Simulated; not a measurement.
# 5 guesses for HfGe3 and where they end

Level of theory: DFT PBE, scalar-relativistic, plane waves, PAW. Settings: cutoff 420 eV, Γ-centred meshes spaced at most about 0.3 Å⁻¹, and about 0.25 Å⁻¹ or finer for metals (2π included), Gaussian smearing. No spin polarisation in the final relaxations.

Each guess was relaxed in cell and atoms at zero pressure, within the symmetry of its start. These are static total energies at zero pressure. Coordination counts Ge atoms around Hf (those within 1.25 times the shortest such distance or 1.15 times the sum of covalent radii, 1.27 where that leaves under three; a plus sign parts nearer from farther groups).

```
guess    made from  start group  V start (Å³/atom)             end group  V end (Å³/atom)  coordination at the end  gap on mesh (eV)  E over the lowest end (meV/atom)
    1  random cell        Pm-3m               23.7          Pm-3m (ReO3)             35.1                     Hf 6                 0                               628
    2   HoMg3 type        Fm-3m               24.5   Fm-3m (BiF3 (D0_3))             19.5                   Hf 8+6                 0                               236
    3   Zr3Al type        Pm-3m               24.5  Pm-3m (Cu3Au (L1_2))             18.4                    Hf 12                 0                                 0
    4     YH3 type     P6_3/mmc               15.8                     ?                ?                        ?                 ?                                 ?
    5  random cell       P6/mmm               22.4                P6/mmm             25.5                     Hf 2                 0                               876
```

Guess 4 as it starts:

```xyz
8
Lattice="4.3282 0.0000 0.0000 -2.1641 3.7483 0.0000 0.0000 0.0000 7.8108" Properties=species:S:1:pos:R:3 pbc="T T T"
Hf    2.1641    1.2494    5.8581
Hf    0.0000    2.4989    1.9527
Ge    2.1641    1.2494    3.1815
Ge    0.0000    2.4989    4.6293
Ge    2.1641    1.2494    0.7239
Ge    0.0000    2.4989    7.0869
Ge    0.0000    0.0000    5.8581
Ge    0.0000    0.0000    1.9527
```

Q: Predict the end of this guess and its energy over the lowest end.

A: It ends in space group P6_3/mmc (No. 194), with a = 4.565 Å, c = 9.215 Å, 20.8 Å³/atom and no gap. It lies 124 meV/atom over the lowest end, above guess 3 and below guess 2. Counting Ge atoms around Hf, this end has Hf 5+6 and the lowest (guess 3) has Hf 12.

```
Hf Ge
1.0
     4.56549    0.00000    0.00000
    -2.28274    3.95383    0.00000
     0.00000    0.00000    9.21475
Hf Ge
2 6
Cartesian
  2.2827 1.3179 6.9111
  0.0000 2.6359 2.3037
  2.2827 1.3179 4.0591
  0.0000 2.6359 5.1557
  2.2827 1.3179 0.5483
  0.0000 2.6359 8.6664
  0.0000 0.0000 6.9111
  0.0000 0.0000 2.3037
```

The zero of energy is the elements' standard structures at the same level; no fitted shifts are applied.

Q: Is the lowest end bound against the elements?

A: Yes: its formation energy is −0.05 eV/atom. A negative formation energy is needed for stability but isn't enough: competing phases decide.

These runs have no spin–orbit coupling, which can matter for Hf. Cells relaxed within their symmetry can be saddle points. A lower structure may well exist outside this small set. Some types were kept out of the candidates beforehand, so the set may lack a known form.

Time and hardware: 5 of the runs behind this (PBE cell relaxation; inputs of 4 to 8 atoms) took 52 s to 6 min of wall time each (median 1.9 min), on one thread of Intel Xeon at 2.5 GHz (Skylake/Cascade Lake). Launch command: `dft run input.yaml --threads 1 --pin off --max-ram 2560MiB --backend cpu --events-out ev --progress --plain --runs-dir out`. The hosts were shared with other jobs. The program was a development build.
